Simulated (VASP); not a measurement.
## Results of a VASP single-point calculation on RbCl (rocksalt)

POSCAR

```
Rb Cl
 1.0000000000000000
     0.0000000000000000    3.3058128383003114    3.3058128383003114
     3.3058128383003114    0.0000000000000000    3.3058128383003114
     3.3058128383003114    3.3058128383003114    0.0000000000000000
 Rb  Cl
   1   1
Cartesian
 -0.0000000000000000 -0.0000000000000000  0.0000000000000000
  3.3058128383003109  3.3058128383003109  3.3058128383003109
```

* gap between bands v and c: 4.91 eV
* least direct gap: 4.91 eV

Band v is the last that the valence electrons fill when counted band by band, and c is the next. Levels in eV from the top of v:

```
point    v−1      v     c   c+1
    Γ   0.00   0.00  4.91  4.91
    X  -0.10  -0.10  6.17  6.17
    W  -0.27  -0.27  7.61  7.61
    K  -0.25  -0.25  6.90  6.90
    L  -0.34  -0.34  7.66  7.66
```

Problem. Which of these levels of theory gave these results?
A. PBEsol
B. r²SCAN
C. HSE06
D. PBE
E. LDA
F. PBE0
G. PBE with spin–orbit coupling

Solution. G.

The INCAR was:

```
LSORBIT = .TRUE.
LREAL = .FALSE.
MAGMOM = 0.0 0.0 0.0 0.0 0.0 0.0
LWAVE = .FALSE.
PREC = Accurate
NBANDS = 27
SIGMA = 0.01
IBRION = -1
ENCUT = 520
EDIFF = 1E-7
ISMEAR = 0
LCHARG = .FALSE.
NSW = 0
GGA = PE
NELM = 120
ISIF = 2
LASPH = .TRUE.
GGA_COMPAT = .FALSE.
```

The VASP run behind this (2 atoms in its input) needed 2.1 min of wall time on one MPI rank of Intel Xeon Platinum 8488C. Launch command: `mpirun -np 1 vasp_ncl`. The host was shared with other jobs, which can slow a run.
